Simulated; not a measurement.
# A two-dimensional sheet of WS₂ of the 1H type: a line through an energy map, part 2 of 2

How does the energy of a two-dimensional sheet of WS₂ of the 1H type (3 atoms in the cell) vary with thickness: height of S2 above S3, all heights scaled alike, at lattice constant a of the sheet (both vectors scaled alike) = 2.970 Å?

DFT PBE+D3(BJ), scalar-relativistic, plane waves, PAW. The steps go on from the part before.

## 6. Point (2.970 Å, 3.152 Å)

Contents of input.yaml:

```yaml
crystal:
  lattice:
    - [2.97, 0.0, 0.0]
    - [-1.485, 2.5720954492, 0.0]
    - [0.0, 0.0, 32.0]
  atoms:
    - { symbol: W, position: [0.0, 0.0, 0.5] }
    - { symbol: S, position: [0.3333333333, 0.6666666667, 0.54925] }
    - { symbol: S, position: [0.3333333333, 0.6666666667, 0.45075] }
  periodic: [true, true, false]
basis:
  ecutwfc: 420
kpoints:
  mp_grid: { grid: [12, 12, 1] }
hamiltonian:
  xc: pbe
  dispersion: d3bj
scf:
  occupations: { method: gaussian, width: 0.02 }
output:
  forces: true
  stress: true
  eigenvalues: true
```

Command:

```
dft run input.yaml --threads 1 --pin off --max-ram 3072MiB --backend cpu --events-out ev --progress --plain --runs-dir out
```

Log:

```text
Warning: RAYON_NUM_THREADS=1 ignored (pool sized by the plan → 1); use --threads N
Engine: dft, aarch64-unknown-linux-gnu
Pseudopotentials: kind: paw
Pseudopotential: W, paw, valence charge 14, recommended cutoff 420 eV (normal), W.paw
Pseudopotential: S, paw, valence charge 6, recommended cutoff 420 eV (normal), S.paw
Functional definition: PBE
  parameter kappa = 0.804
  parameter beta = 0.06672455060314922
  exchange = pbe_x(kappa = kappa, mu = beta*pi^2/3)
  correlation = pbe_c(beta = beta)
Crystal: 3 atoms, lattice volume = 244.452 Å³
Basis set: ecut = 420 eV, 4691 PW (Γ), exchange–correlation on 40×40×432 points (8 copies of the dense FFT grid, shifted against one another)
Bands: 17, of which v1, the nominal top of the filled ones, is band 13 counted from 1 (12 counted from 0)
Symmetry: 12 space group operations
Space group: P-6m2 (ITA 187), of the structure as read, at distance tolerance 6.3e-5 Å
k-points: 19 of 144 (time reversal used)
Non-local potential: W, projectors of the file, l = 0: 3, l = 1: 2, l = 2: 2, l = 3: 1
Non-local potential: S, projectors of the file, l = 0: 2, l = 1: 2, l = 2: 2
PAW form: soft (Blöchl's): semilocal exchange-correlation on the pseudo side does not see the compensation charge
PAW one-centre angular grid: W, 590 points (default); XC on 64 Gauss nodes
PAW one-centre angular grid: S, 110 points (default); XC on 64 Gauss nodes
Initial density: superposition of atomic densities (neutral atoms: chi_scale 0, normalization atom), corrected by the library's trained network
Initial wavefunctions: pseudopotential atomic-orbital guess
Functional: x = pbe(κ = 0.804, μ = 0.2195149727645171), c = pbe(β = 0.06672455060314922)
SCF iter   1: F=—  HF=-12191.836934 eV  |F-HF|=—  |Δ(HF+E_count)|=         —  Δρ=3.48e-3  dr2=3.73e-2  ethr=1.77e-3  ⟨swp⟩=17.6  Hψ=3687  notcnv=0
preconditioner: auto → Resta (q_TF=auto, 1.878 Å⁻¹)  ε∞=2.1  [insulator: Δε(μ)=1.951 eV  Ē_g=9.555 eV  σ=0.020 eV  W_gap=1.00  n_scr=18 (ndim 8)  ℏωp=10.1 eV  f_vac=0.774  D(μ)=0.00/eV (n_scr^D=0)  ε∞_Penn≈2.1  vacuum switching on, ρ_ref=6.6e-3 e/Å³]
SCF iter   2: F=—  HF=-12191.838895 eV  |F-HF|=—  |Δ(HF+E_count)|=   1.96e-3  Δρ=2.31e-3  dr2=2.33e-2  ethr=1.43e-4  ⟨swp⟩=4.9  Hψ=1082  notcnv=0
SCF iter   3: F=—  HF=-12191.836816 eV  |F-HF|=—  |Δ(HF+E_count)|=   2.08e-3  Δρ=1.23e-3  dr2=2.61e-3  ethr=8.97e-5  ⟨swp⟩=3.7  Hψ=672  notcnv=0
SCF iter   4: F=—  HF=-12191.838388 eV  |F-HF|=—  |Δ(HF+E_count)|=   1.57e-3  Δρ=3.10e-4  dr2=1.73e-4  ethr=1.01e-5  ⟨swp⟩=3.5  Hψ=761  notcnv=0
SCF iter   5: F=—  HF=-12191.838461 eV  |F-HF|=—  |Δ(HF+E_count)|=   7.28e-5  Δρ=7.12e-5  dr2=9.48e-6  ethr=6.64e-7  ⟨swp⟩=3.3  Hψ=714  notcnv=0
SCF iter   6: F=—  HF=-12191.838496 eV  |F-HF|=—  |Δ(HF+E_count)|=   3.48e-5  Δρ=1.24e-5  dr2=3.79e-7  ethr=3.65e-8  ⟨swp⟩=3.6  Hψ=774  notcnv=0
SCF iter   7: F=-12191.838496 eV  HF=-12191.838496 eV  |F-HF|=2.77e-8  |Δ(HF+E_count)|=   1.36e-8  Δρ=2.66e-6  dr2=1.88e-8  ethr=3.85e-10  ⟨swp⟩=13.5  Hψ=2476  notcnv=0
SCF 1 converged in 7 iterations: F = -12191.838496 eV  dr2 = 1.88e-8
SCF converged after 7 iterations
Free energy (F): -12191.838496 eV
Harris-Foulkes:  -12191.838496 eV  (|F-HF|=2.77e-8)
Internal energy: -12191.838496 eV  (E = F + TS)
E sigma→0 (E₀):  -12191.838496 eV
Fermi energy:    -4.610180 eV
--- Per-component energies (eV) ---
  E_band       = -622.053038
  E_kinetic    = 679.073432
  E_local      = -54111.790938  (includes V_loc(G=0)·N_el)
  E_nonlocal   = 58.029916
  E_hartree    = 26654.726175
  E_xc         = -466.601040
  E_vxc        = -420.893400  (∫ρ·V_xc dr)
  E_paw        = -9763.938131  (= ΣΔE_a)
  E_vpaw       = -135.906356  (= ΣTr[D̂ρ^β])
  E_aug_tail   = -0.000053  (compensation charges beyond the density's cutoff)
  E_ewald      = 24759.720308
  E_disp       = -1.058165  (pairwise vdW)
  E_smearing   = -0.000000  (= −TS)
  E_closure    = -0.000000  (closes the sum)
  Σ components = -12191.838496   (vs F -12191.838496, Δ=0.00e0)
--- Forces (eV/Å), atoms counted from 1 ---
  atom   1  W      0.00000000     0.00000000     0.00000000
  atom   2  S      0.00000000     0.00000000     1.67082884
  atom   3  S      0.00000000    -0.00000000    -1.67082884
  max |Σ_I F_I| component: 2.22e-16 eV/Å
--- 2D stress c σ (N/m, compression-positive) ---
       18.451399      -0.000000       0.000000
        0.000000      18.451399       0.000000
        0.000000       0.000000       0.000000
  P = ½ c Tr σ = 18.4514 N/m
--- Band table (eV; the first three rows and the last of 19) ---
  k-point 0: bands = ["-79.1291", "-43.6377", "-43.1894", "-43.1894", "-21.2550", "-19.4097", "-12.7886", "-8.3086", "-8.3086", "-8.2954", "-6.7833", "-6.7833", "-6.2823", "-1.9993", "-1.9993", "-1.8843", "-1.8843"]
  k-point 1: bands = ["-79.1261", "-43.6285", "-43.2378", "-43.2003", "-21.1040", "-19.3524", "-12.6105", "-8.6667", "-8.5900", "-8.1537", "-7.0227", "-6.7719", "-6.2745", "-2.3465", "-2.1270", "-2.0290", "-1.7344"]
  k-point 2: bands = ["-79.1178", "-43.6035", "-43.3683", "-43.2299", "-20.6731", "-19.1889", "-12.1402", "-9.4720", "-9.2405", "-7.7295", "-7.5659", "-6.9811", "-6.3756", "-3.1107", "-2.3230", "-2.1450", "-1.1624"]
  k-point 18: bands = ["-79.0779", "-43.7025", "-43.6393", "-43.4822", "-18.0796", "-17.8195", "-12.2215", "-11.5732", "-10.6290", "-9.5663", "-9.2527", "-8.3130", "-5.5557", "-2.7890", "-2.4614", "-0.9552", "1.1784"]
```

Wall time 8.2 s (1 thread of Arm Neoverse V1, shared host); peak memory 0.39 GiB.

From the log: gap on the mesh 1.89 eV; ionisation potential 5.56 eV; electron affinity 3.66 eV.

## 7. Point (2.970 Å, 3.316 Å)

Edit input.yaml of step 6 so:

```diff
@@ -7,4 +7,4 @@
     - { symbol: W, position: [0.0, 0.0, 0.5] }
-    - { symbol: S, position: [0.3333333333, 0.6666666667, 0.54925] }
-    - { symbol: S, position: [0.3333333333, 0.6666666667, 0.45075] }
+    - { symbol: S, position: [0.3333333333, 0.6666666667, 0.5518125] }
+    - { symbol: S, position: [0.3333333333, 0.6666666667, 0.4481875] }
   periodic: [true, true, false]
```

Command:

```
dft run input.yaml --threads 1 --pin off --max-ram 3072MiB --backend cpu --events-out ev --progress --plain --runs-dir out
```

Log:

```text
Warning: RAYON_NUM_THREADS=1 ignored (pool sized by the plan → 1); use --threads N
[... 9 set-up lines as earlier in the session ...]
Crystal: 3 atoms, lattice volume = 244.452 Å³
Basis set: ecut = 420 eV, 4691 PW (Γ), exchange–correlation on 40×40×432 points (8 copies of the dense FFT grid, shifted against one another)
Bands: 17, of which v1, the nominal top of the filled ones, is band 13 counted from 1 (12 counted from 0)
[... 2 set-up lines as earlier in the session ...]
k-points: 19 of 144 (time reversal used)
[... 8 set-up lines as earlier in the session ...]
SCF iter   1: F=—  HF=-12191.948040 eV  |F-HF|=—  |Δ(HF+E_count)|=         —  Δρ=3.02e-3  dr2=1.36e-2  ethr=1.77e-3  ⟨swp⟩=17.1  Hψ=3541  notcnv=0
preconditioner: auto → Resta (q_TF=auto, 1.878 Å⁻¹)  ε∞=2.2  [insulator: Δε(μ)=1.589 eV  Ē_g=9.175 eV  σ=0.020 eV  W_gap=1.00  n_scr=18 (ndim 8)  ℏωp=10.1 eV  f_vac=0.769  D(μ)=0.00/eV (n_scr^D=0)  ε∞_Penn≈2.2  vacuum switching on, ρ_ref=6.1e-3 e/Å³]
SCF iter   2: F=—  HF=-12191.951818 eV  |F-HF|=—  |Δ(HF+E_count)|=   3.78e-3  Δρ=1.73e-3  dr2=6.32e-3  ethr=5.21e-5  ⟨swp⟩=4.4  Hψ=1115  notcnv=0
SCF iter   3: F=—  HF=-12191.954131 eV  |F-HF|=—  |Δ(HF+E_count)|=   2.31e-3  Δρ=1.07e-3  dr2=6.96e-3  ethr=2.43e-5  ⟨swp⟩=3.7  Hψ=736  notcnv=0
SCF iter   4: F=—  HF=-12191.953826 eV  |F-HF|=—  |Δ(HF+E_count)|=   3.05e-4  Δρ=1.45e-4  dr2=3.01e-5  ethr=2.43e-5  ⟨swp⟩=2.9  Hψ=575  notcnv=0
SCF iter   5: F=—  HF=-12191.953972 eV  |F-HF|=—  |Δ(HF+E_count)|=   1.46e-4  Δρ=6.96e-5  dr2=1.26e-5  ethr=1.16e-7  ⟨swp⟩=4.5  Hψ=910  notcnv=0
SCF iter   6: F=—  HF=-12191.953973 eV  |F-HF|=—  |Δ(HF+E_count)|=   7.15e-7  Δρ=2.19e-5  dr2=2.64e-6  ethr=4.83e-8  ⟨swp⟩=3.6  Hψ=700  notcnv=0
SCF iter   7: F=—  HF=-12191.953972 eV  |F-HF|=—  |Δ(HF+E_count)|=   4.86e-7  Δρ=6.94e-6  dr2=1.87e-7  ethr=1.01e-8  ⟨swp⟩=2.9  Hψ=530  notcnv=0
SCF iter   8: F=-12191.953972 eV  HF=-12191.953972 eV  |F-HF|=2.62e-10  |Δ(HF+E_count)|=   1.46e-8  Δρ=1.09e-6  dr2=1.96e-9  ethr=3.85e-10  ⟨swp⟩=11.3  Hψ=2211  notcnv=0
SCF 1 converged in 8 iterations: F = -12191.953972 eV  dr2 = 1.96e-9
SCF converged after 8 iterations
Free energy (F): -12191.953972 eV
Harris-Foulkes:  -12191.953972 eV  (|F-HF|=2.62e-10)
Internal energy: -12191.953972 eV  (E = F + TS)
E sigma→0 (E₀):  -12191.953972 eV
Fermi energy:    -4.694234 eV
--- Per-component energies (eV) ---
  E_band       = -617.392883
  E_kinetic    = 673.374314
  E_local      = -53663.132633  (includes V_loc(G=0)·N_el)
  E_nonlocal   = 57.699375
  E_hartree    = 26434.273327
  E_xc         = -464.693015
  E_vxc        = -418.392570  (∫ρ·V_xc dr)
  E_paw        = -9763.507666  (= ΣΔE_a)
  E_vpaw       = -135.484893  (= ΣTr[D̂ρ^β])
  E_aug_tail   = -0.000059  (compensation charges beyond the density's cutoff)
  E_ewald      = 24535.071533
  E_disp       = -1.039149  (pairwise vdW)
  E_smearing   = -0.000000  (= −TS)
  E_closure    = 0.000000  (closes the sum)
  Σ components = -12191.953972   (vs F -12191.953972, Δ=0.00e0)
--- Forces (eV/Å), atoms counted from 1 ---
  atom   1  W      0.00000000     0.00000000     0.00000000
  atom   2  S     -0.00000000    -0.00000000    -0.19612078
  atom   3  S     -0.00000000     0.00000000     0.19612078
  max |Σ_I F_I| component: 5.55e-17 eV/Å
--- 2D stress c σ (N/m, compression-positive) ---
       13.658238       0.000000       0.000000
        0.000000      13.658238       0.000000
        0.000000       0.000000       0.000000
  P = ½ c Tr σ = 13.6582 N/m
--- Band table (eV; the first three rows and the last of 19) ---
  k-point 0: bands = ["-79.1512", "-43.5997", "-43.1510", "-43.1510", "-20.8798", "-19.3577", "-12.5512", "-8.4241", "-7.7362", "-7.7362", "-6.5399", "-6.2726", "-6.2726", "-2.0634", "-2.0634", "-1.9370", "-1.9370"]
  k-point 1: bands = ["-79.1483", "-43.5912", "-43.1971", "-43.1615", "-20.7345", "-19.2897", "-12.3668", "-8.6062", "-8.1071", "-7.5850", "-6.5124", "-6.5060", "-6.4086", "-2.5334", "-2.1955", "-2.0839", "-1.7062"]
  k-point 2: bands = ["-79.1402", "-43.5682", "-43.3215", "-43.1899", "-20.3178", "-19.0943", "-11.8707", "-9.0870", "-8.9631", "-7.1771", "-7.0539", "-6.8617", "-6.5172", "-3.3305", "-2.4558", "-2.1601", "-1.2297"]
  k-point 18: bands = ["-79.1016", "-43.6354", "-43.5877", "-43.4569", "-17.7646", "-17.4834", "-11.7707", "-11.2882", "-10.3535", "-9.3332", "-9.2037", "-8.3804", "-5.4731", "-2.7844", "-2.4916", "-1.3444", "0.8970"]
```

Run time: 8.6 s. Hardware: 1 thread of Arm Neoverse V1, shared host; peak memory 0.39 GiB.

From the log: gap on the mesh 1.56 eV; ionisation potential 5.47 eV; electron affinity 3.92 eV.

## 8. Results

This closing draws on all 2 parts.

| thickness: height of S2 above S3, all heights scaled alike (Å) | step | energy (meV/atom) | slope (meV/atom per Å) | band gap on the k-mesh (eV) |
| --- | --- | --- | --- | --- |
| 2.906 | 3 | 316 | −1761 | 2.30 |
| 2.988 | 4 | 190 | −1321 | 2.27 |
| 3.070 | 5 | 99 | −920 | 2.08 |
| 3.152 | 6 | 38 | −557 | 1.89 |
| 3.234 | – | 6 | −229 | 1.72 |
| 3.316 | 7 | 0 | 65 | 1.56 |
| 3.398 | – | 16 | 329 | 1.41 |

Energies count from the lowest point of the line. Rows without a step come from runs not printed here or follow by symmetry. Slopes come from the forces (and the stress, where the cell changes), not from differences of energies.

In words: The lowest point of the line is at 3.316 Å. Energies and slopes round the minimum, fitted together, put the minimum at 3.2971 Å, with a curvature of about 3500 meV/atom per Å². The highest point computed, at 2.906 Å, lies 316 meV/atom above the lowest. This is one cut through a surface in two coordinates; the map's lowest point lies off it. Spin-orbit coupling is left out, which matters for the bands of W.

The gaps are Kohn-Sham values of a semilocal functional, not quasiparticle or optical gaps. Such gaps usually fall short of the measured ones.
